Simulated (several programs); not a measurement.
# What each method gives for MoSe2 (bilayer, stacking AB)

A MoSe2 bilayer, stacking AB, relaxed with r2SCAN+rVV10 in the unnamed code, was computed with several methods. The sheet's in-plane cell has a = 3.306 Å, b = 3.306 Å (γ = 120.0°), and its outermost atoms lie 9.86 Å apart along the normal. Mo is surrounded by 6 Se at 2.53 Å; Se is surrounded by 3 Mo at 2.53 Å. These are computed values for a spin-unpolarised cell that may be hypothetical; none is a measurement.

```cif
data_structure
_symmetry_space_group_name_H-M 'P 1'
_symmetry_Int_Tables_number 1
_cell_length_a 3.3058
_cell_length_b 3.3058
_cell_length_c 44.2954
_cell_angle_alpha 90.000
_cell_angle_beta 90.000
_cell_angle_gamma 120.000
_cell_volume 419.22
loop_
_atom_site_label
_atom_site_type_symbol
_atom_site_fract_x
_atom_site_fract_y
_atom_site_fract_z
_atom_site_occupancy
Mo1 Mo 0.33333 0.66667 0.24213 1
Se1 Se 0.66667 0.33333 0.27952 1
Se2 Se 0.66667 0.33333 0.20473 1
Mo2 Mo 0.66667 0.33333 0.39001 1
Se3 Se 0.00000 0.00000 0.42739 1
Se4 Se 0.00000 0.00000 0.35259 1
```
Periodic in the plane only; c spans the vacuum.

Gaps and times are for a single point on this cell. Times are rough, from shared hosts (Arm Neoverse V1; Intel Xeon 6975P-C), and each method has its own mesh and cell size. PM6 (MOPAC), PM7 (MOPAC), GFN1-xTB (tblite), GFN2-xTB (tblite) treat a cluster of cells at its zone centre, which samples few k points: where these miss a band edge, the gap comes out too large for that reason alone. Gaps from k meshes are read at a limited set of points (mesh, symmetry points, PBE's band edges), so each method's own least gap may be somewhat smaller. xTB and the PM methods were fitted mostly to molecules, and can miss a solid's gap by electronvolts. Times of the plane-wave rungs are withheld (a dash), since they come from other jobs, hosts and meshes; the meshes of hybrids and Hartree-Fock don't converge their gaps to the digits shown. d marks a direct gap, i an indirect one (no mark: not told apart), a dash a value that wasn't computed or didn't pass its checks.

| method | kind | gap (eV) | atoms computed | processor time |
| --- | --- | --- | --- | --- |
| GFN1-xTB (tblite) | tight binding | 1.36 | cluster | – |
| GFN2-xTB (tblite) | tight binding | 1.28 | cluster | – |
| light PBE (260 eV, its own mesh) | light plane-wave | 1.23 i | 6 | 12 s |
| PM6 (MOPAC) | semi-empirical | 2.84 | cluster | – |
| LDA | semilocal | 1.20 i | 6 | – |
| PM7 (MOPAC) | semi-empirical | 3.37 | cluster | – |
| PBE | semilocal | 1.22 i | 6 | – |
| r2SCAN | semilocal | 1.30 i | 6 | – |
| PBE+SOC | semilocal | 1.20 i | 6 | – |
| HSE06 | hybrid | 1.70 i | 6 | – |
| PBE0 | hybrid | 2.37 i | 6 | – |
| r2SCAN0 | hybrid | 2.43 i | 6 | – |

Against HSE06 (1.70 eV) the nearest gap at the points sampled is that of GFN1-xTB (tblite) (-0.34 eV) and the farthest that of PM7 (MOPAC) (+1.67 eV). HSE06 is only a yardstick of convenience, and nearness to it can be luck.

Runs without a result: GLLB-SC (GPAW) (single point).

Only the rows marked +SOC include spin-orbit coupling.
